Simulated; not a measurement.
# Single run: GdSe

The command:

```bash
dft run input.yaml --threads 1 --pin off --max-ram 2560MiB --backend cpu --events-out ev --progress --plain --runs-dir out
```

The input file (plane waves):

```yaml
crystal:
  lattice:
    - [3.00844757, 3.00844757, 6.01689514]
    - [6.01689514, 3.00844757, 3.00844757]
    - [3.00844757, 6.01689514, 3.00844757]
  atoms:
    - { symbol: Se, position: [0.0, 0.0, 0.0] }
    - { symbol: Se, position: [0.5, 0.5, 0.5] }
    - { symbol: Gd, position: [0.25, 0.25, 0.25], spin: 7.2 }
    - { symbol: Gd, position: [0.75, 0.75, 0.75], spin: -7.2 }
kpoints:
  mp_grid: { grid: [5, 5, 5], shift: [0, 0, 0] }
magnetization:
  spin_polarized: true
scf:
  occupations: { method: cold, width: 0.0309 }
  algorithm: density_mixing
hamiltonian:
  pseudopotentials: { kind: paw }
  xc: pbe
  hubbard:
    projectors: all-electron-ortho-atomic
    sites: [{ species: Gd, l: f, u: 6.58, j: 0.56 }]
basis:
  ecutwfc: 420
output:
  forces: true
  stress: true
  eigenvalues: true
```

Origin of the cell: a known structure type with other elements, at an estimated volume, so it need not be a known compound.

Output (shortened):

```
SCF iter   1: F=—  HF=-29605.996823 eV  Δρ=1.82e-1  dr2=1.47e1  dr2_m=3.12e1  M=0.000 μB ∫|m|=14.338 μB  defer=6
SCF iter   2: F=—  HF=-29600.896996 eV  S|Δr|=    0.00e0  Δρ=5.96e-2  dr2=2.91e0  dr2_m=2.87e0  M=0.000 μB ∫|m|=15.080 μB  defer=56
SCF iter   3: F=—  HF=-29601.826908 eV  S|Δr|=    0.00e0  Δρ=1.49e-2  dr2=1.13e0  dr2_m=8.04e-3  M=0.000 μB ∫|m|=14.916 μB  defer=96
SCF iter   4: F=—  HF=-29605.689087 eV  S|Δr|=    0.00e0  Δρ=4.82e-3  dr2=4.97e-2  dr2_m=3.26e-3  M=0.000 μB ∫|m|=14.849 μB  defer=129
SCF iter   5: F=—  HF=-29607.530182 eV  S|Δr|=    0.00e0  Δρ=3.41e-3  dr2=4.67e-2  dr2_m=6.80e-4  M=0.000 μB ∫|m|=14.875 μB  defer=156
SCF iter   6: F=—  HF=-29608.408651 eV  S|Δr|=    0.00e0  Δρ=2.45e-3  dr2=2.58e-2  dr2_m=4.28e-4  M=0.000 μB ∫|m|=14.885 μB  defer=161
SCF iter   7: F=—  HF=-29608.844446 eV  S|Δr|=    0.00e0  Δρ=5.54e-4  dr2=1.31e-3  dr2_m=3.58e-5  M=0.000 μB ∫|m|=14.892 μB  defer=161
SCF iter   8: F=—  HF=-29609.063622 eV  S|Δr|=    0.00e0  Δρ=4.69e-4  dr2=5.19e-4  dr2_m=1.20e-4  M=0.000 μB ∫|m|=14.890 μB  defer=172
SCF iter   9: F=—  HF=-29609.282948 eV  S|Δr|=    0.00e0  Δρ=6.11e-4  dr2=4.33e-4  dr2_m=2.65e-4  M=0.000 μB ∫|m|=14.888 μB  defer=181
SCF iter  10: F=—  HF=-29609.282720 eV  S|Δr|=    0.00e0  Δρ=1.78e-4  dr2=7.20e-6  dr2_m=2.88e-5  M=0.000 μB ∫|m|=14.890 μB  defer=187
SCF iter  11: F=—  HF=-29609.282730 eV  S|Δr|=    0.00e0  Δρ=9.25e-5  dr2=3.03e-6  dr2_m=7.62e-6  M=0.000 μB ∫|m|=14.891 μB  defer=188
SCF iter  12: F=—  HF=-29609.282737 eV  S|Δr|=    0.00e0  Δρ=2.59e-5  dr2=3.24e-7  dr2_m=5.86e-7  M=0.000 μB ∫|m|=14.892 μB  defer=188
SCF iter  13: F=-29609.282737 eV  HF=-29609.282737 eV  S|Δr|=    0.00e0  Δρ=6.62e-6  dr2=4.65e-8  dr2_m=3.52e-8  M=0.000 μB ∫|m|=14.893 μB
SCF 1 converged in 13 iterations: F = -29609.282737 eV  dr2 = 4.65e-8
this state was not tested for a lower state beside it, because cold or Methfessel-Paxton smearing, or corrected tetrahedra, fill the levels in a way that the test cannot read (fill_not_monotonic; see scf.lower_state_search)
SCF converged after 13 iterations
Magnetization: 0.0000 μB (34.0000 up, 34.0000 down)
Absolute magnetization: 14.8942 μB (∫|ρ↑−ρ↓|, with the PAW one-centre terms)
Spin contamination: 7.2045 ħ² per cell (⟨S²⟩ above its minimum at these occupations)
Per-site moments (μB) at R_I (Å): [(1.724e-15, 1.240985), (-1.633e-15, 1.240985), (7.170441, 1.240985), (-7.170441, 1.240985)]
Free energy (F): -29609.282737 eV
Harris-Foulkes:  -29609.282737 eV  (|F-HF|=7.72e-8)
Internal energy: -29609.281657 eV  (E = F + TS)
E sigma→0 (E₀):  -29609.282377 eV
Entropy (-TS):   -0.001081 eV (-0.270 meV/atom)
Fermi energy:    12.671814 eV
--- Per-component energies (eV) ---
  E_band       = -817.120054
  E_kinetic    = 1044.573452
  E_local      = -8814.281822  (includes V_loc(G=0)·N_el)
  E_nonlocal   = -621.255865
  E_hartree    = 4042.662162
  E_xc         = -677.444865
  E_vxc        = -705.587192  (∫ρ·V_xc dr)
  E_hubbard    = 0.185934  (on-site DFT+U / exact-exchange correction)
  E_vhub       = -41.927438  (the Hubbard potential's part of the band-sum identity)
  E_paw        = -16717.489127  (= ΣΔE_a)
  E_vpaw       = 236.043129  (= ΣTr[D̂ρ^β])
  E_aug_tail   = -0.001169  (compensation charges beyond the density's cutoff)
  E_ewald      = -7866.230357
  E_smearing   = -0.001081  (= −TS)
  Σ components = -29609.282737   (vs F -29609.282737, Δ=0.00e0)
--- DFT+U+J on-site energies (Liechtenstein; fll double counting; per corrected site; eV) ---
  site 2 (l=f): U=6.5800  J=0.5600  Tr N=7.0265  E_int=127.663256  E_dc=127.570289  E_U=0.092967
  site 3 (l=f): U=6.5800  J=0.5600  Tr N=7.0265  E_int=127.663256  E_dc=127.570289  E_U=0.092967
--- Forces (eV/Å), atoms counted from 1 ---
  atom   1  Se    -0.000000    -0.000000    -0.000000
  atom   2  Se     0.000000     0.000000     0.000000
  atom   3  Gd     0.000000    -0.000000     0.000000
  atom   4  Gd    -0.000000     0.000000    -0.000000
  max |Σ_I F_I| component: 0.0 eV/Å
--- Stress (GPa, compression-positive) ---
       -5.396136      -0.023895      -0.023895
       -0.023895      -5.396136      -0.023895
       -0.023895      -0.023895      -5.396136
  P = ⅓ Tr σ = -5.3961 GPa (-53.961 kbar)
Occupation matrices written to <dir>
```

Caveats: no spin-orbit coupling, though heavy elements are present; one start, so the magnetic state may not be the lowest; the k mesh is coarse if the cell is a metal.

The run took 9.4 s on 1 thread of Intel(R) Xeon(R) Platinum 8488C (Sapphire Rapids), with other jobs on the host, peak memory 0.59 GiB, from the program's own first density.
